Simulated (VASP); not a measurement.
Here is a VASP 6.6.1 calculation.

INCAR

```
SYSTEM = Te2Pt
  ALGO = Fast
  EDIFF = 1E-4
  EDIFFG = -0.08
  ENCUT = 520
  GGA = PE
  IBRION = 2
  ISIF = 3
  ISMEAR = 0
  LASPH = .True.
  LCHARG = .False.
  LREAL = .False.
  LWAVE = .False.
  NELM = 60
  NSW = 24
  PREC = Normal
  SIGMA = 0.15
```

Contents of KPOINTS:

```
k-points
0
Gamma
  6 6 4
  0 0 0
```

The input POSCAR:

```
Te2Pt
1.0
    4.0800000000      0.0000000000      0.0000000000
   -2.0400000000      3.5333836500      0.0000000000
    0.0000000000      0.0000000000      5.4500000000
Te Pt
2 1
Direct
    0.6666666700      0.3333333300      0.7500000000
    0.3333333300      0.6666666700      0.2500000000
    0.0000000000      0.0000000000      0.0000000000
```

Potentials or basis: VASP PAW PBE potentials, release 64 (Te, Pt).

Launch:

```bash
$ cat potpaw_PBE.64/Te/POTCAR potpaw_PBE.64/Pt/POTCAR > POTCAR
$ mpirun -np 1 vasp_std > vasp.out
```

(1) Estimate the band gap on the k mesh.

## Answers

(1) none (metal or under the smearing width).

Caveat: the relaxation stopped at its first step, so nothing moved.

The PBE cell relaxation behind this (3 atoms in its input) took 6.9 s of wall time on one MPI rank of AMD EPYC 9R45 (Zen 5). The host was shared with other jobs.
